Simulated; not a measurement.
**Which arrangement of a defect in bixbyite In2O3 is lowest?**

Calculated with an electronic-structure code (density functional theory, PAW, plane waves); no spin–orbit coupling unless a column names it. Supercell In32O48H, charge +1, a = 10.161 Å, b = 10.161 Å, c = 10.161 Å, α = 90.00°, β = 90.00°, γ = 90.00°, the single k point (¼, ¼, ¼) without its symmetry partners. All starts hold the same atoms, so total energies compare directly. Each was relaxed with PBEsol in a fixed cell.

Starts (places in fractions of the cell):
- start 1: H started at a second open point at (0.500, 0.500, 0.500)
- start 2: H started in the widest void at (0.612, 0.613, 0.620)

Q: Which start is likely to end lowest, and by about how much?

A: PBEsol: start 2, by 0.69 eV over the next.

```tsv
start	PBEsol energy above the lowest (eV)	moment (μB; PBEsol)	nearest atoms at the end (Å)
start 1	0.69	0 (no spin)	O 0.99, O 2.22, O 2.27, In 2.30
start 2	0.00	0 (no spin)	O 1.01, O 1.73, In 2.26, O 2.56
```

By PBEsol the Boltzmann weight of the second against the lowest is about 0.0003 at 1000 K, before site counts and vibrations. In start 2 an atom moved over 1.2 Å, so the end is another structure than the start's name says.

Nearest atoms count from the first placed atom, else from the first vacant site. Each end is a point of small forces, not tested as a minimum, and a lower structure may exist that no start reached.

Time and hardware: of two timed runs behind this (PBEsol relaxation; inputs of 81 atoms), the shorter needed 9.6 s of wall time and the longer 11 s, on one NVIDIA GB200 GPU, with 8 threads of Arm Neoverse V2. Launch command: `dft run in.yaml --threads 8 --pin off --max-ram 118750MiB --runs-dir r --events-out ev --progress --plain --backend cuda --devices 0, --max-vram 170GiB`. The hosts were shared, so the times are rough. The program was a development build.
